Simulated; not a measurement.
**YbSn3 (AuCu3 type): zero-pressure volume and bulk modulus with revPBE**

An exercise on one series of results from a longer session: the logs are not shown, and one member is left open.

Computed with an electronic-structure code (DFT revPBE, scalar-relativistic, plane waves, PAW, unless a step's input says otherwise).

### Starting point

Symmetry: Pm-3m, No. 221, cubic system. The conventional cell has a = 4.683 Å, b = 4.683 Å, c = 4.683 Å, α = 90.00°, β = 90.00°, γ = 90.00°. Yb (site symmetry m-3m) is surrounded by 12 Sn at 3.31 Å. Sn (site symmetry 4/mmm) is surrounded by 4 Yb at 3.31 Å and 8 Sn at 3.31 Å.

Coordinates:

```xyz
4
Lattice="4.6830 0.0000 0.0000 0.0000 4.6830 0.0000 0.0000 0.0000 4.6830" Properties=species:S:1:pos:R:3 pbc="T T T"
Yb    0.0000    0.0000    0.0000
Sn    0.0000    2.3415    2.3415
Sn    2.3415    2.3415    0.0000
Sn    2.3415    0.0000    2.3415
```

An earlier run on this cell at PBE gave 1.45 GPa at 25.675 Å³/atom (6×6×6 mesh), a metal on this mesh.

Set-up of the first run:

Input file input.yaml:

```yaml
crystal:
  lattice:
    - [4.6829987842, 0.0, 0.0]
    - [0.0, 4.6829987842, 0.0]
    - [0.0, 0.0, 4.6829987842]
  atoms:
    - { symbol: Yb, position: [0.0, 0.0, 0.0] }
    - { symbol: Sn, position: [0.0, 0.5, 0.5] }
    - { symbol: Sn, position: [0.5, 0.5, 0.0] }
    - { symbol: Sn, position: [0.5, 0.0, 0.5] }
basis:
  ecutwfc: 420
  ecutrho_ratio: 4
kpoints:
  mp_grid: { grid: [6, 6, 6] }
hamiltonian:
  xc: revpbe
scf:
  occupations: { method: gaussian, width: 0.05 }
output:
  forces: true
  stress: true
  eigenvalues: true
```

Run with:

```bash
$ dft run input.yaml --threads 4 --pin off --max-ram 6144MiB --backend cpu --events-out ev --progress --plain --runs-dir out
```

Among the steps run: At the given cell; Stepping to 26.148 Å³/atom; Stepping to 27.304 Å³/atom; Stepping to 27.181 Å³/atom; Volume × 0.98 of the new zero; Volume × 1.02 of the new zero; Volume × 0.96 of the new zero; Volume × 1.04 of the new zero.

One of the session's tables, all rows but one given; the rest of the session is left out.

It belongs to the step «Energy and pressure against volume». 

```
volume (Å³/atom)  energy (meV/atom)  pressure (GPa)
          26.093               6.89            1.96
          26.637                  ?               ?
          27.181               0.00            0.01
          27.724               1.49           -0.87
          28.268               5.84           -1.65
```

Estimate the missing values for volume (Å³/atom) = 26.637.

Worked estimate for «energy (meV/atom)». A straight line through the neighbours (26.093, 6.89) and (27.181, 0.00) gives 6.89 + (0.00 − 6.89) × (26.637 − 26.093) / (27.181 − 26.093) = 3.44; a parabola fitted to 3 rows on both sides gives 1.80.

**Answer.** energy (meV/atom): 1.73; pressure (GPa): 0.98. In «energy (meV/atom)» the line misses by +1.71 and the parabola by +0.07.

Wall time of the runs with 4 atoms in the input, where recorded: revPBE single point (8 runs), 1.3 to 1.8 s each; PBE single point, 1.6 s. They ran on 4 threads of Arm Neoverse V2. This isn't a like-for-like benchmark. The hosts were shared, so the times are rough. The program was a development build.
